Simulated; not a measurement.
These are results of DFT PBE, scalar-relativistic, plane waves, PAW, not measurements. Each cell gets a short relaxation within its symmetry: 420 eV, a coarse mesh through Γ, smearing of 0.2 eV, at most 16 steps to 0.08 eV/Å and 0.8 GPa. Magnetic atoms start with parallel moments. Energies are free energies per atom, good to about 0.1 eV/atom between metallic cells, end volumes are rough, and groups of ends are read at 0.1 Å.

Two trial cells of Ti₃Pb₂O₂, not yet relaxed:

A.

```
CELL_PARAMETERS angstrom
2.85000 1.64545 4.16667
-2.85000 1.64545 4.16667
0.00000 -3.29090 4.16667
ATOMIC_POSITIONS crystal
Ti 0.00000 0.00000 0.50000
Ti 0.50000 0.00000 0.00000
Ti 0.00000 0.50000 0.00000
Pb 0.00000 0.00000 0.00000
Pb 0.50000 0.50000 0.50000
O 0.26300 0.26300 0.26300
O 0.73700 0.73700 0.73700
```

B.

```
CELL_PARAMETERS angstrom
2.67375 1.54369 4.36622
-2.67375 1.54369 4.36622
0.00000 -3.08738 4.36622
ATOMIC_POSITIONS crystal
Ti 0.50000 0.00000 0.00000
Ti 0.00000 0.00000 0.50000
Ti 0.00000 0.50000 0.00000
Pb 0.00000 0.00000 0.00000
Pb 0.50000 0.50000 0.50000
O 0.71500 0.71500 0.71500
O 0.28500 0.28500 0.28500
```

Problem. Compare their energies before and after the relaxation.

Solution. As given, A is lower by 0.38 eV/atom. Relaxed, both fall into the same structure. A goes from R-3m at 16.7 Å³/atom to R-3m at 20.7 Å³/atom and gains 0.23 eV/atom. B goes from R-3m at 15.4 Å³/atom to R-3m at 20.7 Å³/atom and gains 0.61 eV/atom. The closest pair in A goes from Ti–O at 2.04 Å to Ti–O at 1.95 Å. The closest pair in B goes from Ti–O at 2.19 Å to Ti–O at 1.95 Å. At the end, in A: Ti is surrounded by 2 O at 1.95 Å, 4 Pb at 2.94–2.95 Å and 4 Ti at 2.95 Å; around Pb on its first site lie 6 Ti at 2.94 Å and 2 O at 3.34 Å; O has 3 Ti at 1.95 Å and 4 Pb at 3.34–3.54 Å; 1 more site not described.

These runs have no spin–orbit coupling, which can matter for Pb. The starting moments died out in these cells; another start or a finer mesh might hold them.

Run times: of two of the runs behind this (PBE cell relaxation; inputs of 7 atoms), the shorter needed 31 s of wall time and the longer 32 s, on one thread of AMD EPYC 9R45 (Zen 5). Launch command: `dft run input.yaml --threads 1 --pin off --max-ram 2560MiB --backend cpu --events-out ev --progress --plain --runs-dir out`. The hosts were shared, and the program was a development build.
